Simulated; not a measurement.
The calculation used DFT PBE, scalar-relativistic, plane waves, PAW. All cells share a 420 eV cutoff and Γ-centred k meshes spaced about 0.3 Å⁻¹ or finer (0.25 for metals, 2π included). No spin polarisation.

Temperature and zero-point effects are left out.

Two forms of Ba2SrP2 were relaxed alike.

A.

```
Ba Sr P
1.0
    -2.26811    3.20235    7.15549
     2.26811   -3.20235    7.15549
     2.26811    3.20235   -7.15549
Ba Sr P
2 1 2
Direct
  0.19963 0.69963 0.50000
  0.80037 0.30037 0.50000
  0.50000 0.00000 0.50000
  0.35184 0.35184 0.00000
  0.64816 0.64816 0.00000
```

B.

```
Ba Sr P
1.0
     5.11534    0.00000    0.00000
    -2.55767    4.43002    0.00000
     0.00000    0.00000   18.31588
Ba Sr P
4 2 4
Direct
  0.33333 0.66667 0.07861
  0.66667 0.33333 0.57861
  0.66667 0.33333 0.92139
  0.33333 0.66667 0.42139
  0.00000 0.00000 0.25000
  0.00000 0.00000 0.75000
  0.00000 0.00000 0.00000
  0.00000 0.00000 0.50000
  0.33333 0.66667 0.25000
  0.66667 0.33333 0.75000
```

Problem. Which is lower in energy, and by how much?

Solution. They are level within the accuracy (3 meV/atom apart, with B the lower in these runs). A has space group Immm (No. 71), 41.6 Å³/atom and no gap on its mesh; B has space group P6_3/mmc (No. 194), 41.5 Å³/atom and a gap of 0.82 eV. Counting P atoms around Ba and Sr (those within 1.25 times the shortest such distance or 1.15 times the sum of covalent radii), A has Ba 4, Sr 4 and B has Ba 4, Sr 3. In A, Ba has 4 P at 3.14–3.29 Å, 4 Ba at 4.18 Å and 1 Sr at 4.30 Å; Sr is surrounded by 4 P at 3.10 Å and 2 Ba at 4.30 Å; P is surrounded by 2 Sr at 3.10 Å and 4 Ba at 3.14–3.29 Å. In B, Ba has 4 P at 3.14–3.29 Å, 3 Ba at 4.12 Å and 3 Sr at 4.31 Å; Sr is surrounded by 3 P at 2.95 Å and 6 Ba at 4.31 Å; P on a site of symmetry -3m has 6 Ba at 3.29 Å; 1 more site not described. Both come from trial cells of a structure search, whose lowest cell (P3m1, 36.1 Å³/atom) lies 65 meV/atom below the lower of the two.

Kohn–Sham gaps at this level usually fall short of measured ones. The zero gap of Immm may come from the functional, which often closes small gaps, or the cell may be a true semimetal. Cells relaxed within their symmetry can be saddle points. Some candidate types were left out of the draw beforehand, so a known form may be missing.

Timing: 3 of the runs behind this (PBE cell relaxation; inputs of 5 to 10 atoms) took 16 to 77 s of wall time each, on one thread of AMD EPYC 9R45 (Zen 5). Launch command: `dft run input.yaml --threads 1 --pin off --max-ram 2560MiB --backend cpu --events-out ev --progress --plain --runs-dir out`. The hosts were shared with other jobs. The program was a development build.
